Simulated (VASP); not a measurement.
## HgS in VASP 6.6.1, single-point calculation

INCAR

```
GGA = PE
EDIFF = 1E-7
LCHARG = .FALSE.
NSW = 0
PREC = Accurate
ADDGRID = .TRUE.
LWAVE = .FALSE.
NELM = 80
ISMEAR = -5
BMIX = 2
LREAL = .FALSE.
ENCUT = 520
LASPH = .TRUE.
SIGMA = 0.01
ISIF = 2
NBANDS = 16
IBRION = -1
```

KPOINTS

```
KPOINTS created by Atomic Simulation Environment
0
Gamma
8 8 8
0 0 0
```

POSCAR

```
Hg S
 1.0000000000000000
    -0.0000000000000000    2.9651863022279592    2.9651863022279592
     2.9651863022279592    0.0000000000000000    2.9651863022279592
     2.9651863022279592    2.9651863022279592    0.0000000000000000
 Hg  S
   1   1
Cartesian
  0.0000000000000000 -0.0000000000000000  0.0000000000000000
  1.4825931511139794  1.4825931511139794  1.4825931511139794
```

The recommended PBE PAW datasets give the neutral cell 18 valence electrons.

Command

```
mpirun -np 1 vasp_std
```

How does this run end, and what does it give?

It converged. Results: gap between bands v and c on the k mesh 0.00 eV; least direct gap on the k mesh 0.00 eV; pressure 1.9 GPa. Band v is the last that the valence electrons fill when counted band by band, and c is the next.

OSZICAR

```
N       E                     dE             d eps       ncg     rms          rms(c)
DAV:   1     0.114122012651E+03    0.11412E+03   -0.87168E+03   936   0.102E+03
DAV:   2    -0.617424255285E+00   -0.11474E+03   -0.10723E+03  1120   0.246E+02
DAV:   3    -0.496315222545E+01   -0.43457E+01   -0.43338E+01  1168   0.491E+01
DAV:   4    -0.499212352717E+01   -0.28971E-01   -0.28968E-01  1136   0.408E+00
DAV:   5    -0.499252568747E+01   -0.40216E-03   -0.40215E-03  1168   0.463E-01    0.968E+00
DAV:   6    -0.464188621317E+01    0.35064E+00   -0.30145E-01  1384   0.781E+00    0.693E+00
DAV:   7    -0.454404455013E+01    0.97842E-01   -0.34751E-01  1368   0.640E+00    0.186E+00
DAV:   8    -0.454254331006E+01    0.15012E-02   -0.70958E-02  1032   0.301E+00    0.468E-01
DAV:   9    -0.454259247813E+01   -0.49168E-04   -0.18248E-03  1192   0.381E-01    0.266E-01
DAV:  10    -0.454285821061E+01   -0.26573E-03   -0.89078E-04  1032   0.334E-01    0.106E-01
DAV:  11    -0.454300755404E+01   -0.14934E-03   -0.19857E-04  1160   0.135E-01    0.882E-02
DAV:  12    -0.454308740735E+01   -0.79853E-04   -0.10221E-04  1072   0.889E-02    0.464E-02
DAV:  13    -0.454309531635E+01   -0.79090E-05   -0.58446E-06  1272   0.171E-02    0.233E-02
DAV:  14    -0.454310536051E+01   -0.10044E-04   -0.13753E-05  1064   0.226E-02    0.118E-02
DAV:  15    -0.454310479547E+01    0.56505E-06   -0.48416E-07  1272   0.507E-03    0.717E-03
DAV:  16    -0.454310504105E+01   -0.24558E-06   -0.60381E-07  1088   0.478E-03    0.194E-03
DAV:  17    -0.454310502797E+01    0.13078E-07   -0.20646E-08   880   0.151E-03
   1 F= -.45431050E+01 E0= -.45431050E+01  d E =0.000000E+00
```

On sound settings PBE gives a gap of 0.00 eV on its mesh and a pressure of 1.9 GPa for the intended cell.

Run time: the VASP run behind this (2 atoms in its input) needed 14 s of wall time on one MPI rank of Intel Xeon 6975P-C. The host was shared with other jobs.
